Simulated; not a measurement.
## Phases of GaSb at 4.7 GPa

Structure types of GaSb are relaxed in primitive cells with their symmetry kept at 4.7 GPa, on PAW files; LAPW relaxes the small cells further and takes the PAW cell for the others (marked *). The enthalpy is E + pV at zero temperature, without zero-point motion. Only the types listed were tried, and differences under about 5 meV/atom are mesh noise. The real phase may be another.

Level of theory: DFT with PBE, scalar-relativistic, in the program; Fermi–Dirac smearing of 0.08 eV, no spin polarisation. LAPW: all electrons, basis error target 0.5 meV/atom; PAW: frozen-core files, cutoff 420 eV.

k meshes: rocksalt 13×13×13, CsCl 13×13×13, zincblende 11×11×11, wurtzite 9×9×5, NiAs 10×10×6.

Spin–orbit coupling is left out, which matters for the heavy atoms.

Question: Order the types by LAPW enthalpy, lowest first.
A. NiAs
B. CsCl
C. zincblende
D. wurtzite
E. rocksalt

Answer: C (0 meV/atom), D (13 meV/atom), E (55 meV/atom), A (80 meV/atom), B (124 meV/atom).

```
start type            ends as          a, b, c (Å)  V (Å³/atom)  H − H(lowest), LAPW (meV/atom)  same, PAW
  rocksalt    rocksalt, Fm-3m  5.661, 5.661, 5.661        22.68                            54.5       54.2
      CsCl        CsCl, Pm-3m  3.520, 3.520, 3.520        21.80                           123.8      123.4
zincblende  zincblende, F-43m  6.039, 6.039, 6.039        27.53                             0.0        0.0
 wurtzite*   wurtzite, P6_3mc  4.254, 4.254, 7.019        27.50                            12.6       12.7
     NiAs*     NiAs, P6_3/mmc  3.833, 3.833, 7.156        22.76                            80.1       79.7
```

Question: Split the lead of zincblende over wurtzite into energy and pV.

Answer: For wurtzite less zincblende: ΔE = +13.5 meV/atom, and p·ΔV = 4.7 GPa × -0.0293 Å³ × 6.242 meV/(GPa·Å³) = -0.9 meV/atom, together 12.6 meV/atom. zincblende wins by its internal energy, though it is the less dense.

Timing: 10 timed runs behind this (inputs of 2 to 4 atoms) needed 7.4 to 68 s of wall time each (median 25 s), on one thread of Intel Xeon 6975P-C (Granite Rapids). Launch command: `dft run input.yaml --threads 1 --pin off --max-ram 3584MiB --backend cpu --events-out ev --progress --plain --runs-dir out`. The hosts were shared, so the times are rough. The program was a development build.
